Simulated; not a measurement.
The elements of this relaxed trial crystal are hidden behind letters.

```
lattice vectors (Å)
   4.0584    0.0000    0.0000
   0.0000    4.0584    0.0000
   0.0000    0.0000    5.7335
fractional positions
X 0.5000 0.5000 0.5000
Z 0.0000 0.0000 0.0000
Q 0.5000 0.0000 0.2517
Q 0.0000 0.5000 0.7483
```

All numbers below come from an electronic-structure code, DFT PBE, scalar-relativistic, plane waves, PAW. Plane waves to 420 eV, an 8×8×6 mesh through Γ for the 4-atom cell and 0.02 eV Gaussian smearing; no spin polarisation.

| Item | Value |
| --- | --- |
| Space group | P-4m2 (No. 115) |
| Conventional cell | a = 4.058 Å, c = 5.733 Å |
| Volume per atom | 23.61 Å³ |
| Density | 4.34 g/cm³ |
| Energy over the elements | −0.416 eV/atom |
| Gap on the 8×8×6 mesh of the 4-atom cell | 0.86 eV |

Energies are uncorrected and count from the elements' standard states at the same level.

Question: X is a p-block element of period 3, Z is a p-block element of period 4 and Q is a p-block element of period 4. Which elements are they?

Answer: X = Al, Z = Ga, Q = As, so the formula is AlGaAs2. Density times volume gives a mean mass of 4.34 × 23.61/1.6605 = 61.7 u per atom, and this set has 61.6 u. Around Al lie 4 As at 2.48 Å; around Ga lie 4 As at 2.49 Å; around As lie 2 Al at 2.48 Å and 2 Ga at 2.49 Å. Other sets within the hints have nearly the same mass, so mass alone doesn't settle it; this one was computed.

Kohn–Sham gaps at this level usually fall short of measured ones. A later test with randomly moved atoms came back to the same energy, though modes that don't fit the test's cell weren't probed.

Wall times with 4 atoms in the input, where recorded: PBE single point, 3.3 s; PBE cell relaxation (2 runs), 21 to 45 s each. They ran on one thread of Intel Xeon at 2.7 GHz. Launch command: `dft run input.yaml --threads 1 --pin off --max-ram 2560MiB --backend cpu --events-out ev --progress --plain --runs-dir out`. This isn't a like-for-like benchmark. The hosts were shared, and the program was a development build.
